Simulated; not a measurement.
Method: DFT PBE, scalar-relativistic, plane waves, PAW. Settings: cutoff 420 eV, Γ-centred meshes spaced at most about 0.3 Å⁻¹, and about 0.25 Å⁻¹ or finer for metals (2π included), Gaussian smearing. No spin polarisation.

Each guess is relaxed in cell and atoms at zero pressure, on a coarse mesh first where it starts far from rest and then on a converged one. The steps can't lower the symmetry of the start, but it can rise. Energies are static (0 K, no zero-point motion).

Two unrelaxed guesses for In3BiS3:

A.

```cif
data_structure
_symmetry_space_group_name_H-M 'Pm-3m'
_symmetry_Int_Tables_number 221
_cell_length_a 5.6887
_cell_length_b 5.6887
_cell_length_c 5.6887
_cell_angle_alpha 90.000
_cell_angle_beta 90.000
_cell_angle_gamma 90.000
_cell_volume 184.10
loop_
_atom_site_label
_atom_site_type_symbol
_atom_site_symmetry_multiplicity
_atom_site_Wyckoff_symbol
_atom_site_fract_x
_atom_site_fract_y
_atom_site_fract_z
_atom_site_occupancy
In1 In 3 c 0.50000 0.50000 0.00000 1
Bi1 Bi 1 a 0.00000 0.00000 0.00000 1
S1 S 3 d 0.00000 0.50000 0.00000 1
```

B.

```cif
data_structure
_symmetry_space_group_name_H-M 'Pm-3m'
_symmetry_Int_Tables_number 221
_cell_length_a 5.7139
_cell_length_b 5.7139
_cell_length_c 5.7139
_cell_angle_alpha 90.000
_cell_angle_beta 90.000
_cell_angle_gamma 90.000
_cell_volume 186.55
loop_
_atom_site_label
_atom_site_type_symbol
_atom_site_symmetry_multiplicity
_atom_site_Wyckoff_symbol
_atom_site_fract_x
_atom_site_fract_y
_atom_site_fract_z
_atom_site_occupancy
In1 In 3 c 0.50000 0.50000 0.00000 1
Bi1 Bi 1 b 0.50000 0.50000 0.50000 1
S1 S 3 d 0.50000 0.00000 0.00000 1
```

Task: Which guess leads to the lower structure, and by how much?

Result: A ends lower, by 189 meV/atom. A: Pm-3m at 26.3 Å³/atom → Pm-3m at 28.0 Å³/atom; B: Pm-3m at 26.7 Å³/atom → Pm-3m at 26.9 Å³/atom. Counting S atoms around Bi and In (those within 1.25 times the shortest such distance or 1.15 times the sum of covalent radii, 1.27 where that leaves under three; the shortest distance is added where it exceeds 1.18 times the sum of covalent radii), the end of A has In 4, Bi 6 and the end of B has In 4, Bi 12 from 4.1 Å. End of A. Conventional cell: a = 5.808 Å. In is surrounded by 4 S at 2.90 Å; Bi has 6 S at 2.90 Å; S has 2 Bi at 2.90 Å and 4 In at 2.90 Å. End of B. Conventional cell: a = 5.729 Å. Around In lie 2 Bi at 2.86 Å and 4 S at 2.86 Å; Bi is surrounded by 6 In at 2.86 Å; around S lie 4 In at 2.86 Å.

Ends held by symmetry can be saddle points. These runs have no spin–orbit coupling, which can matter for Bi.
